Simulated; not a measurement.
BeI2 in the CdCl2-type structure, relaxed with r2SCAN+rVV10, was run under altered settings. All numbers are computed, without spin polarisation but where a row says otherwise.

```
CELL_PARAMETERS angstrom
1.91696 1.10676 6.67558
-1.91696 1.10676 6.67558
0.00000 -2.21352 6.67558
ATOMIC_POSITIONS crystal
Be 0.00000 0.00000 0.00000
I 0.25770 0.25770 0.25770
I 0.74230 0.74230 0.74230
```

The base run's other keys:
```yaml
kpoints:
  mp_grid: { grid: [4, 4, 4] }
hamiltonian:
  xc: hse06
scf:
  occupations: { method: fixed }
  n_extra_bands: 4
```

It takes 16 iterations with 1673 plane waves at 420 eV and 13 k points, and leaves a mean stress of +0.27 GPa. The gap over this mesh is 3.084 eV. It ran on 4 threads of Arm Neoverse N1 (shared host).

Outcomes, with energy and stress as changes against the base:

| setting | outcome | ΔF (meV/atom) | Δ mean stress (GPa) | gap on the mesh (eV) | iterations | wall time |
| --- | --- | --- | --- | --- | --- | --- |
| scf.exx.singularity: wigner_seitz | converged | 0.0 | 0.0 | 3.084 | 18 | 29 s |
| PBE hybrid, exx coeff 0.1, omega 0.3 1/Å | converged | – | +0.5 | 2.513 | 14 | 25 s |
| PBE hybrid, exx coeff 0.3, omega 0.2078 1/Å | converged | – | -0.2 | 3.253 | 18 | 29 s |
| PBE hybrid, exx coeff 0.75, omega 0.2078 1/Å | converged | – | -1.5 | 4.853 | 25 | 35 s |
| scf.occupations: gaussian 0.5 | converged | 0.0 | 0.0 | 3.084 | 17 | 29 s |

A dash marks a value that wasn't obtained or can't be compared. Stress is positive in compression. The base took 30 s.

- PBE hybrid, exx coeff 0.1, omega 0.3 1/Å. That is 10 % exact exchange, screened with ω = 0.3 1/Å, against HSE06's 25 % screened at 0.208 1/Å. The mean stress moves by +0.5 GPa and the gap on the mesh by -0.570 eV (to 2.513). Totals of different functionals aren't comparable.
- PBE hybrid, exx coeff 0.3, omega 0.2078 1/Å. That is 30 % exact exchange, screened with ω = 0.2078 1/Å, against HSE06's 25 % screened at 0.208 1/Å. The mean stress moves by -0.2 GPa and the gap on the mesh by +0.169 eV (to 3.253). Totals of different functionals aren't comparable.
- PBE hybrid, exx coeff 0.75, omega 0.2078 1/Å. That is 75 % exact exchange, screened with ω = 0.2078 1/Å, against HSE06's 25 % screened at 0.208 1/Å. The mean stress moves by -1.5 GPa and the gap on the mesh by +1.770 eV (to 4.853). Totals of different functionals aren't comparable.

Within 1 meV an atom, 0.1 GPa and 0.005 eV of the base stay: scf.exx.singularity: wigner_seitz; scf.occupations: gaussian 0.5.

No spin-orbit coupling is included; it can move band edges with weight on the heavy atoms by tenths of an eV.

The program warns that its thresholds are loose for a hybrid's stress.
